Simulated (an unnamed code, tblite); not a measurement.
## A script for CdO (GFN2-xTB)

These are simulated results from tblite 0.8.0, not measurements. The cell was built from a prototype and was relaxed with r2SCAN in plane waves (unnamed code). Not every such cell is a known phase. All runs are without spin polarisation.

It is hexagonal, P6_3mc (No. 186); a = 3.609 Å, c = 11.573 Å in the conventional setting, 16.32 Å³ an atom. Cd is surrounded by 4 O at 2.20–2.21 Å; Cd is surrounded by 4 O at 2.19–2.20 Å; O is surrounded by 4 Cd at 2.19–2.21 Å; O is surrounded by 4 Cd at 2.20 Å.

tblite solves periodic systems at the zone centre alone, so the script builds a cluster of 3×3×1 conventional cells (72 atoms), which folds in a coarse mesh of k points.

The script, run.py:

```python
import json
from ase import Atoms
from ase.build import make_supercell
from ase.units import Bohr, GPa, Hartree
from tblite.interface import Calculator

atoms = Atoms(['Cd', 'Cd', 'Cd', 'Cd', 'O', 'O', 'O', 'O'],
              cell=[[3.60935297, 0.0, 0.0], [-1.80467648, 3.12579136, 0.0], [0.0, 0.0, 11.5728046]],
              scaled_positions=[[0.0, 0.0, -0.001644537], [0.333333333, 0.666666667, 0.248625312], [0.0, 0.0, 0.498355463], [0.666666667, 0.333333333, 0.748625312], [0.0, 0.0, 0.189260492], [0.333333333, 0.666666667, 0.438758733], [0.0, 0.0, 0.689260492], [0.666666667, 0.333333333, 0.938758733]],
              pbc=True)
cluster = make_supercell(atoms, [[3, 0, 0], [0, 3, 0], [0, 0, 1]])
calc = Calculator('GFN2-xTB', cluster.numbers, cluster.positions / Bohr, lattice=cluster.cell[:] / Bohr, periodic=cluster.pbc)
calc.set('temperature', 0.02 / Hartree)
calc.set('max-iter', 150)
res = calc.singlepoint()
levels = res.get('orbital-energies') * Hartree
nv = round(res.get('orbital-occupations').sum() / 2)
cells = len(cluster) // len(atoms)
out = {'energy_per_cell': res.get('energy') * Hartree / cells, 'homo': levels[nv - 1], 'lumo': levels[nv],
       'stress': (-res.get('virial') * Hartree / cluster.get_volume() / GPa).tolist(), 'charges': res.get('charges')[:len(atoms)].tolist(), 'electrons': 2 * nv / cells}
json.dump(out, open('results.json', 'w'))
for key, value in out.items():
    print(key, value)
```

Command: `python run.py`.

The log:

```
------------------------------------------------------------
  cycle        total energy    energy error   density error
------------------------------------------------------------
      1     -150.2628332865  -1.5039972E+02   5.4820704E-01
      2     -168.0764700717  -1.7813637E+01   1.4439108E-01
      3     -168.6241509169  -5.4768085E-01   1.1294986E-01
      4     -167.8982849983   7.2586592E-01   1.3553150E-01
      5     -168.7743696767  -8.7608468E-01   4.9416018E-02
      6     -168.7978289318  -2.3459255E-02   3.2474402E-02
      7     -168.7235280506   7.4300881E-02   3.5758879E-02
      8     -168.8306096510  -1.0708160E-01   2.3284492E-02
      9     -168.8262986548   4.3109962E-03   2.2579037E-02
     10     -168.8401133010  -1.3814646E-02   1.2849127E-02
     11     -168.8202679354   1.9845366E-02   1.3697970E-02
     12     -168.8452801671  -2.5012232E-02   8.2118022E-03
     13     -168.8470792716  -1.7991045E-03   6.9038736E-03
     14     -168.8480319805  -9.5270892E-04   6.3313489E-03
     15     -168.8465638812   1.4680993E-03   7.1811455E-03
     16     -168.8463375312   2.2635001E-04   7.2342544E-03
     17     -168.8460820988   2.5543239E-04   6.9575800E-03
     18     -168.8472181810  -1.1360822E-03   6.0416810E-03
     19     -168.8494856019  -2.2674209E-03   5.1896951E-03
     20     -168.8506948238  -1.2092218E-03   4.6108203E-03
     21     -168.8512999232  -6.0509947E-04   4.1515959E-03
     22     -168.8520234524  -7.2352914E-04   3.4976759E-03
     23     -168.8525296256  -5.0617320E-04   2.9552246E-03
     24     -168.8530432699  -5.1364429E-04   2.4647336E-03
     25     -168.8535626535  -5.1938365E-04   1.8447177E-03
     26     -168.8538046047  -2.4195122E-04   1.2497620E-03
     27     -168.8539001146  -9.5509876E-05   7.5039417E-04
     28     -168.8539209641  -2.0849533E-05   4.7660617E-04
     29     -168.8539264743  -5.5102019E-06   3.1318784E-04
     30     -168.8539278480  -1.3736493E-06   2.3169278E-04
     31     -168.8539287745  -9.2652601E-07   1.6944945E-04
     32     -168.8539291744  -3.9992125E-07   1.4820940E-04
     33     -168.8539286108   5.6360733E-07   1.6777567E-04
     34     -168.8539289766  -3.6581415E-07   1.2498085E-04
     35     -168.8539298167  -8.4003457E-07   7.6147907E-05
     36     -168.8539302471  -4.3043491E-07   3.9933686E-05
     37     -168.8539302739  -2.6797892E-08   3.5878738E-05
     38     -168.8539302677   6.2460117E-09   3.6303728E-05
     39     -168.8539302607   6.9858572E-09   3.1767813E-05
     40     -168.8539302035   5.7188288E-08   3.7320971E-05
     41     -168.8539302492  -4.5747299E-08   3.2431058E-05
     42     -168.8539303264  -7.7144279E-08   1.3907943E-05
------------------------------------------------------------

energy_per_cell -510.52771998249784
homo -13.050225828497421
lumo -13.050225038225424
stress [[0.7327335133800247, -0.00021402953479193051, -1.3216940993153312e-06], [-0.00021402953479212987, 0.7324864388481164, -4.5821788518630745e-06], [-1.3216940994011657e-06, -4.582178851858933e-06, -1.310638118053235]]
charges [0.5691056735723881, 0.570821705872314, 0.5691044460428584, 0.5708195791431108, -0.5713093890934706, -0.5685855501909007, -0.5713497079907888, -0.568593659222598]
electrons 32.0
```

The cycle table is in hartree for the whole cluster, and the lines after it are in eV (the energy for one cell). The printed stress is in GPa and positive in compression, and the pressure is its mean diagonal.

GFN2-xTB gives no gap at the points read. On the same cell, plane-wave PBE (unnamed code, 12×12×2 k points and the special points) gives no gap at the points read and r2SCAN a gap of 0.10 eV; on shared hosts these took about 73 and 150 core-seconds on the 8-atom cell. Semilocal gaps usually lie below measured ones.

The same script was run on cells scaled at fixed shape and fractional coordinates:

```json
{"volume (Å³/atom)": "14.36", "energy (meV/atom)": "17.1", "pressure (GPa, positive in compression)": "2.81", "gap (eV)": "0.00"}
{"volume (Å³/atom)": "15.34", "energy (meV/atom)": "4.3", "pressure (GPa, positive in compression)": "1.34", "gap (eV)": "0.00"}
{"volume (Å³/atom)": "16.32", "energy (meV/atom)": "0.0", "pressure (GPa, positive in compression)": "0.05", "gap (eV)": "0.00"}
{"volume (Å³/atom)": "17.30", "energy (meV/atom)": "3.2", "pressure (GPa, positive in compression)": "-1.03", "gap (eV)": "0.00"}
{"volume (Å³/atom)": "18.28", "energy (meV/atom)": "13.8", "pressure (GPa, positive in compression)": "-2.28", "gap (eV)": "0.00"}
```

A Birch-Murnaghan fit puts the minimum at 16.37 Å³/atom, 0.3 % above the given cell, with a bulk modulus of 21.4 GPa at fixed shape.

xTB was fitted mostly to molecules, and a small cluster samples few k points, so gaps, pressures and kinks along a curve can be far from a solid's.

Spin-orbit coupling is left out.
